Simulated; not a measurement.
Space group Pc (No. 7). a = 7.391 Å, b = 8.264 Å, c = 6.102 Å, α = 90.00°, β = 107.18°, γ = 90.00°
| atom | site | symmetry | x | y | z |
| --- | --- | --- | --- | --- | --- |
| Hf | 2a | 1 | 0.9845 | 0.8886 | 0.7525 |
| H | 2a | 1 | 0.0681 | 0.9345 | 0.0782 |
| Cl | 2a | 1 | 0.2903 | 0.7967 | 0.7974 |
| Cl | 2a | 1 | 0.8215 | 0.6555 | 0.7953 |
| Cl | 2a | 1 | 0.7856 | 0.8816 | 0.3266 |

Equation of state of this HfHCl₃ structure (not necessarily the ground state), with shape and atoms relaxed at each volume where symmetry leaves them free. Theory: DFT PBE, scalar-relativistic, plane waves, PAW.

Settings: cutoff 420 eV, Γ-centred mesh 4×4×4 on the computed 10-atom cell, Gaussian smearing of 0.02 eV; no spin polarisation.

| V (Å³/atom) | E − E(largest V) (meV/atom) | P (GPa) | gap on mesh (eV) |
| --- | --- | --- | --- |
| 31.334 | 4.31 | 0.39 | 3.73 |
| 32.402 | 2.32 | 0.25 | 3.76 |
| 33.470 | 1.02 | 0.15 | 3.78 |
| 34.538 | 0.26 | 0.10 | 3.80 |
| 35.606 | -0.14 | 0.02 | 3.81 |
| 36.675 | -0.27 | 0.00 | 3.83 |
| 37.743 | -0.23 | -0.04 | 3.83 |
| 39.167 | 0.00 | -0.04 | 3.84 |

Problem. Fit a third-order Birch–Murnaghan equation, E = E0 + (9V0B0/16)·[(x − 1)³B0' + (x − 1)²(6 − 4x)] with x = (V0/V)^(2/3), to E(V).

Solution. V0 = 36.86 Å³/atom, B0 = 1 GPa, B0' = 14.4. B0' is unusual or poorly fixed by this range.

Spin-orbit coupling is left out, which matters for the bands of heavy elements. The cell holds layers, chains or molecules and no dispersion correction was added, so their binding is poorly described.

The cell was found from a proposed guess, not taken from experiment.

Run times: of two of the runs behind this (PBE cell relaxation; inputs of 10 atoms), the shorter took 66 s of wall time and the longer 75 s, on one thread of Intel Xeon 6975P-C (Granite Rapids). Launch command: `dft run input.yaml --threads 1 --pin off --max-ram 2560MiB --backend cpu --events-out ev --progress --plain --runs-dir out`. The hosts were shared, and the program was a development build.
